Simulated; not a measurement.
Theory: DFT PBE, scalar-relativistic, plane waves, PAW. All cells share a 420 eV cutoff and Γ-centred k meshes spaced at most about 0.3 Å⁻¹ (about 0.25 or finer for metals, 2π included). No spin polarisation in the final relaxations.

Temperature and zero-point effects are left out.

Two forms of AlH2F were relaxed alike.

1.

```xyz
4
Lattice="3.1654 0.0000 0.0000 0.0000 3.1654 0.0000 0.0000 0.0000 3.9240" Properties=species:S:1:pos:R:3 pbc="T T T"
Al    0.0000    0.0000    0.0000
H     1.5827    0.0000    0.0000
H     0.0000    1.5827    0.0000
F     1.5827    1.5827    1.9620
```

2.

```xyz
4
Lattice="3.1616 0.0000 0.0000 0.0000 3.1616 0.0000 0.0000 0.0000 2.8785" Properties=species:S:1:pos:R:3 pbc="T T T"
Al    0.0000    0.0000    0.0000
H     0.0000    1.5808    1.4392
H     1.5808    0.0000    1.4392
F     1.5808    1.5808    0.0000
```

Problem. Which is lower in energy, and by how much?

Solution. Cell 1 is lower, by 223 meV/atom. Cell 1 has space group P4/mmm (No. 123), 9.8 Å³/atom and a gap of 0.50 eV on its mesh; cell 2 has space group P4/mmm (No. 123), 7.2 Å³/atom and no gap. In cell 1, Al is surrounded by 4 H at 1.58 Å; H has 2 Al at 1.58 Å, 4 H at 2.24 Å and 4 F at 2.52 Å; F has 8 H at 2.52 Å (long contacts). In cell 2, Al has 8 H at 2.14 Å and 4 F at 2.24 Å; around H lie 4 Al at 2.14 Å, 4 F at 2.14 Å and 4 H at 2.24 Å; F has 8 H at 2.14 Å and 4 Al at 2.24 Å. Both come from invented guesses. A third cell relaxed alike, in Cmmm, lies 0.70 eV/atom below the lower of the two.

Weakly bound directions are ill-defined at this level, which has no dispersion term (P4/mmm at 9.8 Å³/atom), and this can change margins and order among such cells. Kohn–Sham gaps at this level usually fall short of measured ones. With hydrogen, zero-point motion can shift such differences by 10 meV/atom or more. Cells relaxed within their symmetry can be saddle points.

Timing: 3 of the runs behind this (PBE cell relaxation; inputs of 4 atoms) needed 8.4 to 45 s of wall time each, on one thread of Intel Xeon Platinum 8259CL (Skylake/Cascade Lake). Launch command: `dft run input.yaml --threads 1 --pin off --max-ram 2560MiB --backend cpu --events-out ev --progress --plain --runs-dir out`. The hosts were shared with other jobs. The program was a development build.
